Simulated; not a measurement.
## What DFT gives for K₂GaSn₂Sb₂

```yaml
crystal:
  lattice:
    - [2.14572, 3.72322, 0.01699]
    - [-2.26982, 3.79488, -0.03785]
    - [0.16568, -0.03638, 13.24494]
  atoms:
    - { symbol: K, position: [0.34319, 0.34140, 0.69916] }
    - { symbol: K, position: [0.69086, 0.63784, 0.20789] }
    - { symbol: Sn, position: [0.99433, 0.00946, 0.00020] }
    - { symbol: Sn, position: [0.98895, 0.99518, 0.49624] }
    - { symbol: Sb, position: [0.32861, 0.34119, 0.38818] }
    - { symbol: Sb, position: [0.68207, 0.67160, 0.88782] }
    - { symbol: Ga, position: [0.70689, 0.60662, 0.52202] }
```

Level: r2SCAN, no spin polarisation; 500 eV; 5×5×2 (shifted by 0, 0.5, 0 steps) mesh; fermi-dirac occupations (width 0.1151 eV); the program, fixed geometry.

**Electronic structure.** It is a metal, with about 2.5 states/eV a cell as the mean within 0.25 eV of the Fermi level, mostly Ga p (32 %), Sb p (28 %) and Sn p (24 %).
**Charges.** Bader charges in e: K +0.75, Ga -0.15, Sn -0.04 to +0.01, Sb -0.72 to -0.61. In the mean K gives up most and Sb takes most.
**Formation energy.** -0.07 eV an atom against the elements' usual phases (free molecules for gases, crystals otherwise, with no correction for O₂ or N₂), so it is bound against them; other compounds may still compete. Relaxing would lower it.
**Contacts.** Sn–Ga at 2.38 Å: least valence density 0.52 e/Å³ and ELF 0.48 there. Sn–Sb at 2.86 Å: least valence density 0.36 e/Å³ and ELF 0.64 there. Sb–Ga at 2.91 Å: least valence density 0.26 e/Å³ and ELF 0.41 there. These are pseudo-fields; inside the PAW spheres they differ from the all-electron ones.

Origin: a cell with a point defect, so it need not be a known compound. Caveats: the k mesh is coarse if the cell is a metal; atoms or cell far from equilibrium.

Run time: the run behind this (7 atoms in its input) took 2.4 min of wall time on 2 threads (processor not recorded). The program was a development build.
